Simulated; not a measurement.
The calculation used DFT PBE, scalar-relativistic, plane waves, PAW. All cells share a 420 eV cutoff and Γ-centred k meshes spaced at most about 0.3 Å⁻¹ (about 0.25 or finer for metals, 2π included). No spin polarisation.

All energies are static (0 K, no zero-point motion).

Question: Which of these relaxed structures of Ga2TeO3 is the lowest in energy?
A.

```xyz
6
Lattice="1.5186 -8.9057 0.0000 1.5186 8.9057 0.0000 0.0000 0.0000 7.4483" Properties=species:S:1:pos:R:3 pbc="T T T"
Ga    1.5186   -1.7713    0.0000
Ga    1.5186    1.7713    0.0000
Te    0.0000    0.0000    3.7242
O     1.5186    6.2093    0.0000
O     1.5186   -6.2093    0.0000
O     1.5186    0.0000    0.0000
```

B.

```xyz
6
Lattice="3.5954 0.0000 0.0000 0.0000 3.5954 0.0000 0.0000 0.0000 6.6791" Properties=species:S:1:pos:R:3 pbc="T T T"
Ga    0.0000    1.7977    0.9207
Ga    1.7977    0.0000    5.7584
Te    0.0000    0.0000    3.3395
O     1.7977    1.7977    0.0000
O     0.0000    0.0000    0.0000
O     1.7977    1.7977    3.3395
```

C.

```xyz
6
Lattice="5.5917 0.0000 0.0000 -2.7959 4.8426 0.0000 0.0000 0.0000 2.7962" Properties=species:S:1:pos:R:3 pbc="T T T"
Ga    0.0000    3.2284    0.0000
Ga    2.7959    1.6142    0.0000
Te    0.0000    0.0000    0.0000
O     2.7959    0.0000    1.3981
O     1.3979    2.4213    1.3981
O    -1.3979    2.4213    1.3981
```

Answer: A. The next of these, B, lies 128 meV/atom higher. Forms: A Cmmm; B P-4m2; C P6/mmm. Counting O or Te atoms around Ga (for each partner element, those within 1.25 times its shortest distance or 1.15 times the sum of covalent radii, where it is the nearest in units of that sum or under 1.3): A has Ga 3; B has Ga 6; C has Ga 9. C holds Te–Te chains (shortest 2.80 Å) (bonds between like non-metal atoms; other contacts aren't counted). All come from invented guesses.

Weakly bound directions are ill-defined at this level, which has no dispersion term (Cmmm), and this can change margins and order among such cells. Spin–orbit coupling, which can matter for Te, is left out. Cells relaxed within their symmetry can be saddle points. Some candidate types were left out of the draw beforehand, so a known form may be missing.
